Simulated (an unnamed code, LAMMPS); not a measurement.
# An extra electron or hole in amorphous Al2O3 (175 atoms), part 3 of 4

Does an extra electron or hole in amorphous Al2O3 (175 atoms) stay spread out, or do the atoms trap it?

unnamed code; Kohn-Sham DFT, PBE, PAW (set soft_2), plane waves.

The cell: 70 Al and 105 O. The quench rate of 50 K/ps far exceeds what a furnace or splat quench reaches. The network of bonds at the start is that of the classical potential that made the cell. Only the Γ point is sampled, in a cell whose shortest periodic width is 12 Å.

So far. Step 6 (An extra electron, atoms relaxed): The relaxation converged after 3 steps, 0.0124 eV below its start, with a largest force component of 0.034 eV/Å. Step 6 (An extra electron, atoms relaxed): An extra electron, atoms relaxed: the energy stands 9.97 eV above that of the reference, with a moment of 0.70 μB.

## 7. An extra electron, levels at the relaxed geometry

A single point at the new geometry gives levels and spin density.

Input file input.yaml:

```yaml
crystal:
  lattice:
    - [12.11643, 0.0, 0.0]
    - [0.0, 12.11643, 0.0]
    - [0.0, 0.0, 12.11643]
  atoms:
    - { symbol: Al, position: [0.21984, 0.70198, 0.79082] }
    - { symbol: Al, position: [0.15646, 0.72123, 0.53886] }
    - { symbol: Al, position: [0.76771, 0.16788, 0.46851] }
    - { symbol: Al, position: [0.8471, 0.75234, 0.56814] }
    - { symbol: Al, position: [0.43199, 0.5526, 0.22964] }
    - { symbol: Al, position: [0.97507, 0.13278, 0.24744] }
    [... 163 atom lines left out ...]
    - { symbol: O, position: [0.2983, 0.28772, 0.38044] }
    - { symbol: O, position: [0.46694, 0.76407, 0.93677] }
    - { symbol: O, position: [0.4463, 0.15348, 0.71873] }
    - { symbol: O, position: [0.76198, 0.47547, 0.04388] }
    - { symbol: O, position: [0.43719, 0.27713, 0.53619] }
    - { symbol: O, position: [0.50798, 0.42529, 0.39686] }
total_charge: -1
kpoints:
  mp_grid: { grid: [1, 1, 1] }
hamiltonian:
  xc: pbe
scf:
  occupations: { method: fermi_dirac, width: 0.01 }
  lower_state_search: "off"
output:
  forces: true
  stress: true
  populations: true
  dos:
    method: { smearing: { sigma: 0.08 } }
    de: 0.1
    projected: { site_lists: { Al: [Al], O: [O] } }
  eigenvalues: true
  write_density: true
  write_potential: true
  volumetric_format: npy
magnetization:
  spin_polarized: true
  initial_magnetization: 1
```

Launch:

```bash
dft run input.yaml --threads 4 --pin off --max-ram 15872MiB --backend cpu --events-out ev --progress --plain --runs-dir out
```

Numbers of over 12 decimals in the logs are rounded to 6 here.

Output:

```text
[...]
Crystal: 175 atoms, lattice volume = 1778.787 Å³
Basis set: ecut = 420 eV, 34697 PW (Γ), exchange–correlation on 162×162×162 points (8 copies of the dense FFT grid, shifted against one another)
Bands: 596, of which v1, the nominal top of the filled ones, is band 421 counted from 1 (420 counted from 0)
Symmetry: 1 space group operations
[...]
k-points: 1
[...]
Starting moments: Σ|m| = 1 μB on 175 of 175 sites
[...]
SCF iter   1: F=—  HF=-97517.694039 eV  |F-HF|=—  |Δ(HF+E_count)|=         —  Δρ=6.50e-2 (↑6.46e-2 ↓6.50e-2)  dr2=3.04e2  dr2_m=1.78e-3  M=1.000 μB ∫|m|=1.001 μB  β_m=1.00  ethr=3.10e-3  ⟨swp⟩=6.0  Hψ=5136  notcnv=0  defer=121
[...]
SCF iter   2: F=—  HF=-97447.506081 eV  |F-HF|=—  |Δ(HF+E_count)|=         —  Δρ=2.95e-2 (↑2.94e-2 ↓2.95e-2)  dr2=6.97e1  dr2_m=4.24e-4  M=0.608 μB ∫|m|=0.645 μB  β_m=0.30  ethr=3.10e-3  ⟨swp⟩=2.0  Hψ=2224  notcnv=0  defer=338
[...]
SCF iter   8: F=—  HF=-97430.001869 eV  |F-HF|=—  |Δ(HF+E_count)|=   5.78e-3  Δρ=1.40e-4 (↑1.28e-4 ↓1.40e-4)  dr2=1.55e-3  dr2_m=1.59e-5  M=0.610 μB ∫|m|=0.642 μB  β_m=0.30  ethr=6.91e-7  ⟨swp⟩=2.5  Hψ=1509  notcnv=0  defer=338
[...]
SCF iter  10: F=—  HF=-97430.003121 eV  |F-HF|=—  |Δ(HF+E_count)|=   9.16e-4  Δρ=2.59e-5 (↑2.59e-5 ↓2.51e-5)  dr2=5.69e-5  dr2_m=2.06e-6  M=0.652 μB ∫|m|=0.685 μB  β_m=0.82  ethr=1.12e-7  ⟨swp⟩=3.0  Hψ=1500  notcnv=0  defer=338
[...]
SCF iter  16: F=-97430.005878 eV  HF=-97430.005878 eV  |F-HF|=1.33e-8  |Δ(HF+E_count)|=   3.74e-7  Δρ=1.17e-6 (↑1.17e-6 ↓1.02e-6)  dr2=4.48e-8  dr2_m=5.38e-9  M=0.697 μB ∫|m|=0.735 μB  β_m=0.80  ethr=2.35e-12  ⟨swp⟩=6.0  Hψ=7405  notcnv=0
SCF iter  17: F=-97430.005878 eV  HF=-97430.005878 eV  |F-HF|=4.57e-9  |Δ(HF+E_count)|=   5.70e-8  Δρ=2.45e-7 (↑2.45e-7 ↓2.33e-7)  dr2=1.97e-9  dr2_m=6.31e-10  M=0.698 μB ∫|m|=0.737 μB  ethr=2.35e-12  ⟨swp⟩=5.0  Hψ=6317  notcnv=0
SCF 1 converged in 17 iterations: F = -97430.005878 eV  dr2 = 1.97e-9
[...]
SCF converged after 17 iterations
Magnetization: 0.6985 μB (420.8492 up, 420.1508 down)
Absolute magnetization: 0.7384 μB (∫|ρ↑−ρ↓|, with the PAW one-centre terms)
[...]
Per-site moments (μB) at R_I (Å): [(0.000613998, 0.751518), (0.000860462, 0.711540), (0.000916351, 0.744021), (0.000718001, 0.730226), (0.00076337, 0.724452), [...]
Free energy (F): -97430.005878 eV
[...]
Internal energy: -97429.997397 eV  (E = F + TS)
E sigma→0 (E₀):  -97430.001637 eV
Entropy (-TS):   -0.008481 eV (-0.048 meV/atom)
Fermi energy:    9.972818 eV
[...]
Σ components = -97430.005878   (vs F -97430.005878, Δ=0.00e0)
--- Forces (eV/Å), atoms counted from 1 ---
  atom   1  Al     0.00498062    -0.00284769     0.00764013
  atom   2  Al     0.00541713     0.00477266    -0.01075450
  atom   3  Al     0.00665405     0.00069767    -0.01711708
  atom   4  Al    -0.00973103     0.00069042     0.00120946
[...]
atom 175  O     -0.00672155    -0.00237078     0.00027363
  max |Σ_I F_I| component: 3.69e-4 eV/Å
--- Stress (GPa, compression-positive) ---
        8.700816      -0.436549      -0.626262
       -0.436543       8.561293       0.143764
       -0.626276       0.143758       9.821583
  P = ⅓ Tr σ = 9.0279 GPa (90.279 kbar)
--- Band table (eV) ---
[...]
--- Löwdin populations: 175 sites ---
  site symbol       q [e]    m [muB]
     0     Al      1.7306     0.0036
     1     Al      1.6534     0.0089
     2     Al      1.6998     0.0060
[...]
174      O      6.8308     0.0011
  spilling = 0.008429 (of n_electrons = 841.000000)
```

Wall time 87 s (4 threads of Intel Xeon Platinum 8488C (Sapphire Rapids), shared host); peak memory 4.8 GiB; 5.6 min of CPU time.

An extra electron, levels at the relaxed geometry: the energy stands 9.97 eV above that of the reference, with a moment of 0.70 μB.

The levels nearest the highest filled one (over half full), pooled over k-points and spins:

```
level less the highest filled one (eV)  occupation
                                 -3.93           1
                                 -3.87           1
                                 -3.87           1
                                     0       0.849
                                0.0346       0.151
                                  1.42           0
                                  1.49           0
                                  1.52           0
```

Spin density in the bc plane at fractional x = 0.360, with atoms of Al and O within 0.2 Å of it.

Ten even steps from '0' (-0.15 × 1e-3 e/Å³) to '9' (3.79 × 1e-3 e/Å³), each cell a mean:
```
0000000110000294000000011112111110
0001102740000032000000000112211100
9200101320011000000000000112333105
6101110000111111000000111111233203
0011221100100000011111110000123210
2222111110002310011222100220012332
2222111221015610011111100561012222
2221111121000000111111100110011111
1111111111100011111111100000121100
0111111110011111000011000000111100
0111111100001100110000000000011000
0111111000000001331000000001110000
1111110000000000100011000001110000
1111111100000000001110011111111111
2111112100000111111100011111110012
1100011100000122221100001111000001
1100011111000111221100001110000011
2111111122110000122110000000000112
2211111112100120012211000000001122
2211000001110010011110000000000122
1111000001211000011000000000000011
1111001100111110010000000000025100
1110000000000000000000001110012000
1100000000100010000000111111100011
```
Columns run along b (12.1 Å), rows up along c (12.1 Å). Atoms in or near the plane, at fractional coordinates: Al at (0.17, 0.46), Al at (0.25, 0.78), Al at (0.10, 0.00), Al at (0.88, 0.96), Al at (0.32, 0.06), O at (0.01, 0.88), O at (0.23, 0.93), O at (0.75, 0.72), O at (0.49, 0.51), O at (0.38, 0.74), O at (0.44, 0.97).

## 8. Neutral at the geometry of the electron

The neutral cell at the new geometry gives the energy of that geometry without the charge.

Input file input.yaml:

```yaml
crystal:
  lattice:
    - [12.11643, 0.0, 0.0]
    - [0.0, 12.11643, 0.0]
    - [0.0, 0.0, 12.11643]
  atoms:
    [... the 175 atom lines of step 7 ...]
kpoints:
  mp_grid: { grid: [1, 1, 1] }
hamiltonian:
  xc: pbe
scf:
  occupations: { method: fixed }
output:
  forces: true
  stress: true
  populations: true
  dos:
    method: { smearing: { sigma: 0.08 } }
    de: 0.1
    projected: { site_lists: { Al: [Al], O: [O] } }
  eigenvalues: true
```

Output:

```text
[...]
Crystal: 175 atoms, lattice volume = 1778.787 Å³
Basis set: ecut = 420 eV, 34697 PW (Γ), exchange–correlation on 162×162×162 points (8 copies of the dense FFT grid, shifted against one another)
Bands: 595, of which v1, the nominal top of the filled ones, is band 420 counted from 1 (419 counted from 0)
Symmetry: 1 space group operations
[...]
k-points: 1
[...]
SCF iter   1: F=—  HF=-97439.975028 eV  |F-HF|=—  |Δ(HF+E_count)|=         —  Δρ=2.57e-3  dr2=1.51e-1  ethr=1.77e-3  ⟨swp⟩=5.0  Hψ=2144  notcnv=0  defer=171
[...]
SCF iter   8: F=—  HF=-97439.968012 eV  |F-HF|=—  |Δ(HF+E_count)|=   1.22e-6  Δρ=5.74e-6  dr2=4.66e-7  ethr=1.90e-10  ⟨swp⟩=2.0  Hψ=826  notcnv=0  defer=168
SCF iter   9: F=-97439.968012 eV  HF=-97439.968012 eV  |F-HF|=2.02e-8  |Δ(HF+E_count)|=   7.82e-8  Δρ=2.15e-6  dr2=5.86e-8  ethr=1.19e-11  ⟨swp⟩=17.0  Hψ=4109  notcnv=0
SCF 1 converged in 9 iterations: F = -97439.968012 eV  dr2 = 5.86e-8
[...]
SCF converged after 9 iterations
Free energy (F): -97439.968012 eV
[...]
Internal energy: -97439.968012 eV  (E = F + TS)
E sigma→0 (E₀):  -97439.968012 eV
Fermi energy:    6.156763 eV
[...]
Σ components = -97439.968012   (vs F -97439.968012, Δ=0.00e0)
--- Forces (eV/Å), atoms counted from 1 ---
  atom   1  Al     0.08514787    -0.00574590     0.01623215
  atom   2  Al     0.06227707    -0.01334163    -0.06820841
  atom   3  Al    -0.02246604    -0.00217486    -0.03258824
  atom   4  Al    -0.06123714    -0.00814584    -0.06186565
[...]
atom 175  O     -0.01952121    -0.02130743    -0.00965396
  max |Σ_I F_I| component: 4.04e-4 eV/Å
--- Stress (GPa, compression-positive) ---
        8.483018      -0.434270      -0.626676
       -0.434263       8.360300       0.146033
       -0.626690       0.146027       9.652688
  P = ⅓ Tr σ = 8.8320 GPa (88.320 kbar)
--- Band table (eV) ---
[...]
--- Löwdin populations: 175 sites ---
  site symbol       q [e]
     0     Al      1.7250
     1     Al      1.6418
     2     Al      1.6901
[...]
174      O      6.8288
  spilling = 0.008388 (of n_electrons = 840.000000)
```

Wall time 28 s (4 threads); peak memory 2.8 GiB; 1.8 min of CPU time.

Neutral at the geometry of the electron: the energy stands 0.0128 eV above that of the reference.

## 9. An extra hole, atoms held

The electron count changes by one with the atoms held: a vertical process, on a uniform background, with spin and a narrow Fermi–Dirac smearing. Its energy against the neutral cell hangs on the program's zero of potential.

input.yaml: that of step 8 with these lines changed.

```diff
@@ -6,3 +6,4 @@
   atoms:
-    [... the 175 atom lines of step 7 ...]
+    [... the 175 atom lines of step 4 ...]
+total_charge: 1
 kpoints:
@@ -12,3 +13,4 @@
 scf:
-  occupations: { method: fixed }
+  occupations: { method: fermi_dirac, width: 0.01 }
+  lower_state_search: "off"
 output:
@@ -22 +24,7 @@
   eigenvalues: true
+  write_density: true
+  write_potential: true
+  volumetric_format: npy
+magnetization:
+  spin_polarized: true
+  initial_magnetization: 1
```

Output:

```text
[...]
Crystal: 175 atoms, lattice volume = 1778.787 Å³
Basis set: ecut = 420 eV, 34697 PW (Γ), exchange–correlation on 162×162×162 points (8 copies of the dense FFT grid, shifted against one another)
Bands: 595, of which v1, the nominal top of the filled ones, is band 420 counted from 1 (419 counted from 0)
Symmetry: 1 space group operations
[...]
k-points: 1
[...]
Starting moments: Σ|m| = 1 μB on 175 of 175 sites
[...]
SCF iter   1: F=—  HF=-97539.832579 eV  |F-HF|=—  |Δ(HF+E_count)|=         —  Δρ=6.73e-2 (↑6.73e-2 ↓6.72e-2)  dr2=3.25e2  dr2_m=3.22e-1  M=1.000 μB ∫|m|=1.018 μB  β_m=1.00  ethr=3.10e-3  ⟨swp⟩=6.0  Hψ=5128  notcnv=0  defer=116
[...]
SCF iter   2: F=—  HF=-97464.492234 eV  |F-HF|=—  |Δ(HF+E_count)|=         —  Δρ=3.11e-2 (↑3.02e-2 ↓3.11e-2)  dr2=7.46e1  dr2_m=2.64e-1  M=0.736 μB ∫|m|=0.854 μB  β_m=0.30  ethr=3.10e-3  ⟨swp⟩=2.5  Hψ=2224  notcnv=0  defer=336
[...]
spin=Collinear: Kerker preconditioning applied to the charge; magnetization (m = ρ↑ − ρ↓) channel mixes plain (no charge-response kernel on spin).
SCF iter   3: F=—  HF=-97452.511733 eV  |F-HF|=—  |Δ(HF+E_count)|=    1.20e1  Δρ=2.13e-2 (↑2.10e-2 ↓2.13e-2)  dr2=3.32e1  dr2_m=1.15e-1  M=0.893 μB ∫|m|=1.032 μB  β_m=0.30  ethr=3.10e-3  ⟨swp⟩=2.0  Hψ=1468  notcnv=0  defer=336
SCF iter   4: F=—  HF=-97446.136709 eV  |F-HF|=—  |Δ(HF+E_count)|=    6.38e0  Δρ=1.51e-2 (↑1.20e-2 ↓1.51e-2)  dr2=9.24e0  dr2_m=2.29e-1  M=0.999 μB ∫|m|=1.110 μB  β_m=0.30  ethr=3.10e-3  ⟨swp⟩=3.0  Hψ=1508  notcnv=0  defer=336
[...]
SCF iter  10: F=—  HF=-97445.838082 eV  |F-HF|=—  |Δ(HF+E_count)|=   1.57e-3  Δρ=2.37e-3 (↑1.31e-3 ↓2.37e-3)  dr2=5.19e-1  dr2_m=1.27e-2  M=0.993 μB ∫|m|=1.064 μB  β_m=0.30  ethr=1.12e-4  ⟨swp⟩=2.0  Hψ=1511  notcnv=0  defer=336
[...]
SCF iter  12: F=—  HF=-97445.841276 eV  |F-HF|=—  |Δ(HF+E_count)|=   3.61e-3  Δρ=2.17e-3 (↑9.32e-4 ↓2.17e-3)  dr2=3.04e-1  dr2_m=1.72e-2  M=0.993 μB ∫|m|=1.072 μB  β_m=0.24  ethr=6.08e-5  ⟨swp⟩=1.0  Hψ=1112  notcnv=0  defer=336
[...]
SCF iter  45: F=-97445.843972 eV  HF=-97445.843972 eV  |F-HF|=2.78e-8  |Δ(HF+E_count)|=  1.75e-10  Δρ=9.79e-7 (↑1.32e-7 ↓9.79e-7)  dr2=3.23e-8  dr2_m=3.69e-9  M=0.997 μB ∫|m|=1.085 μB  β_m=0.62  ethr=3.41e-12  ⟨swp⟩=5.0  Hψ=5157  notcnv=0
SCF iter  46: F=-97445.843972 eV  HF=-97445.843972 eV  |F-HF|=4.95e-9  |Δ(HF+E_count)|=  6.69e-10  Δρ=3.10e-7 (↑9.80e-8 ↓3.10e-7)  dr2=5.89e-9  dr2_m=2.83e-10  M=0.997 μB ∫|m|=1.085 μB  ethr=3.41e-12  ⟨swp⟩=4.0  Hψ=5116  notcnv=0
SCF 1 converged in 46 iterations: F = -97445.843972 eV  dr2 = 5.89e-9
[...]
SCF converged after 46 iterations
Magnetization: 0.9971 μB (419.9985 up, 419.0015 down)
Absolute magnetization: 1.0864 μB (∫|ρ↑−ρ↓|, with the PAW one-centre terms)
[...]
Per-site moments (μB) at R_I (Å): [(-8.003826067621124e-5, 0.750914), (-5.0365589339578105e-5, 0.711226), (-1.538137795751924e-5, 0.743507), (-0.000234154, 0.730147), (-7.972125943051226e-5, [...]
Free energy (F): -97445.843972 eV
[...]
Internal energy: -97445.826639 eV  (E = F + TS)
E sigma→0 (E₀):  -97445.835306 eV
Entropy (-TS):   -0.017333 eV (-0.099 meV/atom)
Fermi energy:    5.762116 eV
[...]
Σ components = -97445.843972   (vs F -97445.843972, Δ=0.00e0)
--- Forces (eV/Å), atoms counted from 1 ---
  atom   1  Al    -0.13881990    -0.01713238     0.04739177
  atom   2  Al    -0.07705988    -0.02230058     0.07981345
  atom   3  Al     0.12446543     0.09237155    -0.07567523
  atom   4  Al     0.26692274    -0.01218864     0.00040009
[...]
atom 175  O     -0.01335737     0.02325423    -0.01498483
  max |Σ_I F_I| component: 4.00e-4 eV/Å
--- Stress (GPa, compression-positive) ---
        9.015160      -0.479286      -0.669157
       -0.479280       8.959787       0.207232
       -0.669171       0.207225      10.236633
  P = ⅓ Tr σ = 9.4039 GPa (94.039 kbar)
--- Band table (eV) ---
[...]
--- Löwdin populations: 175 sites ---
  site symbol       q [e]    m [muB]
     0     Al      1.7206    -0.0007
     1     Al      1.6377    -0.0009
     2     Al      1.6868    -0.0002
[...]
174      O      6.8277     0.0001
  spilling = 0.008332 (of n_electrons = 839.000000)
```

It took 2.1 min on 4 threads; peak memory 4.9 GiB.

An extra hole, atoms held: the energy stands 5.86 eV below that of the reference, with a moment of 1.00 μB.

The levels nearest the highest filled one (over half full), pooled over k-points and spins:

```csv
level less the highest filled one (eV),occupation
-0.0569,0.999
-0.0417,0.995
-0.0068,0.85
0,0.742
0.0139,0.417
4.28,0
4.29,0
5.77,0
```

Spin density in the bc plane at fractional x = 0.359, with atoms of Al and O within 0.2 Å of it.

Ten even steps from '0' (-0.05 × 1e-2 e/Å³) to '9' (8.17 × 1e-2 e/Å³), each cell a mean:
```
0000000000000011100000000000000000
0000000000000010000000000000000000
0000000000000000000000000000000000
0000000000000000000000000000000000
0000000000000000000000000000000000
0000000000001300000000000021000000
0000000000016910000000002442000000
0000000000001200000000001200000000
0000000000000000000000000000000000
0000000000000000000000000000000000
0000000000000000000000000000000000
0000000000000000000000000000000000
0000000000000000000000000000000000
0000000000000000000000000000000000
0000000000000000000000000000000000
0000000000000000000000000000000000
0000000000000000000000000000000000
0000000000000000000000000000000000
0000000000000121000000000000000000
0000000000000010000000000000000000
0000000000000000000000000000000000
0000000000000000000000000000010000
0000000000000000000000000000000000
0000000000000001000000000000000000
```
Columns run along b (12.1 Å), rows up along c (12.1 Å). Atoms in or near the plane, at fractional coordinates: Al at (0.17, 0.45), Al at (0.25, 0.78), Al at (0.10, 0.00), Al at (0.88, 0.96), Al at (0.32, 0.06), O at (0.01, 0.88), O at (0.23, 0.93), O at (0.75, 0.72), O at (0.49, 0.51), O at (0.38, 0.74), O at (0.44, 0.97).

## 10. An extra hole, atoms relaxed

The atoms now respond to the charge; the energy gained comes from screening by the atoms, from trapping if the charge localises, and from any strain left in the reference.

Input and log are left out; they have the form of those shown for this kind of step.

Elapsed: 5.8 min, on 4 threads of Intel Xeon Platinum 8488C (Sapphire Rapids), shared host; peak memory 4.8 GiB; 23 min of CPU time.

The relaxation converged after 7 steps, 0.128 eV below its start, with a largest force component of 0.043 eV/Å.

An extra hole, atoms relaxed: the energy stands 5.99 eV below that of the reference, with a moment of 1.00 μB.

(Continued in part 4 of 4.)

[Logs are printed without paths, hosts, clocks, repeated set-up lines and the standing remarks that a program may print on its own settings, such as how far it seeks lower states.]

[Hosts, paths, dates, database ids (printed as entryN), source tags and the programs' standing remarks are cut or masked in the printed files.]
